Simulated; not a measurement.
# Structure search for Re4Au

Method: DFT PBE, scalar-relativistic, plane waves, PAW. All cells share a 420 eV cutoff and Γ-centred k meshes spaced at most about 0.3 Å⁻¹ (about 0.25 or finer for metals, 2π included). No spin polarisation.

The zero of energy is the elements' standard structures at the same level; no fitted shifts are applied.

All energies are static (0 K, no zero-point motion). Larger cells and other orderings weren't all tried, so the list isn't exhaustive. These runs have no spin–orbit coupling, which can matter for Au and Re.

Invented guesses were relaxed alike, and ends that match in structure were merged. ΔE counts from the first row. Coordination counts all near atoms (those within 1.25 times the shortest distance at each site; a plus sign parts nearer from farther groups). The ends were matched against large subsets of the Crystallography Open Database and the Materials Project, so a missing match doesn't prove that a structure is unreported.

```
#        reached from  type and space group  atoms  Å³/atom   coordination  ΔE (meV/atom)  gap on mesh (eV)  in databases
1   Co4H type (P-3m1)       P-3m1 (No. 164)      5     15.5   Re 12, Au 12              0              0.00      no match
2         random cell      P6/mmm (No. 191)      5     17.9  Re 1+4, Au 12            643              0.00      no match
3   SnI4 type (P-43m)       P-43m (No. 215)      5     19.3     Re 4, Au 4           1400              0.00      no match
4  Hg4Pt type (Im-3m)       Im-3m (No. 229)      5     19.5   Re 2+6, Au 8           2142              0.00      no match
5    SO4 type (F-43m)       F-43m (No. 216)      5     40.5     Re 4, Au 4           2790              0.00      no match
```

The lowest: Space group P-3m1 (No. 164), trigonal, a = 2.786 Å, c = 11.548 Å. Re on its first site is surrounded by 9 Re at 2.66–2.79 Å and 3 Au at 2.96 Å; Re on its second site is surrounded by 12 Re at 2.66–2.84 Å; Au has 6 Au at 2.79 Å and 6 Re at 2.96 Å. Its energy over the elements is +0.13 eV/atom. It can't be a ground state, since the elements alone are lower. An observed structure of this formula, if there is one, may be missing.

```
Re Au
1.0
     2.78571    0.00000    0.00000
    -1.39286    2.41250    0.00000
     0.00000    0.00000   11.54839
Re Au
4 1
Direct
  0.33333 0.66667 0.78490
  0.33333 0.66667 0.39869
  0.66667 0.33333 0.21510
  0.66667 0.33333 0.60131
  0.00000 0.00000 0.00000
```

The second: Space group P6/mmm (No. 191), hexagonal, a = 4.526 Å, c = 5.052 Å. Around Re lie 1 Re at 2.29 Å, 3 Re at 2.61 Å, 1 Re at 2.76 Å and 3 Au at 2.96 Å; around Au lie 12 Re at 2.96 Å. Counting all near atoms, the first has Re 12, Au 12 and the second has Re 1+4, Au 12. Cells relaxed within their symmetry can be saddle points.

```
CELL_PARAMETERS angstrom
4.52612 0.00000 0.00000
-2.26306 3.91973 0.00000
0.00000 0.00000 5.05210
ATOMIC_POSITIONS crystal
Re 0.33333 0.66667 0.27314
Re 0.33333 0.66667 0.72686
Re 0.66667 0.33333 0.72686
Re 0.66667 0.33333 0.27314
Au 0.00000 0.00000 0.00000
```

Some candidate types were left out of the draw beforehand, so a known form may be missing.
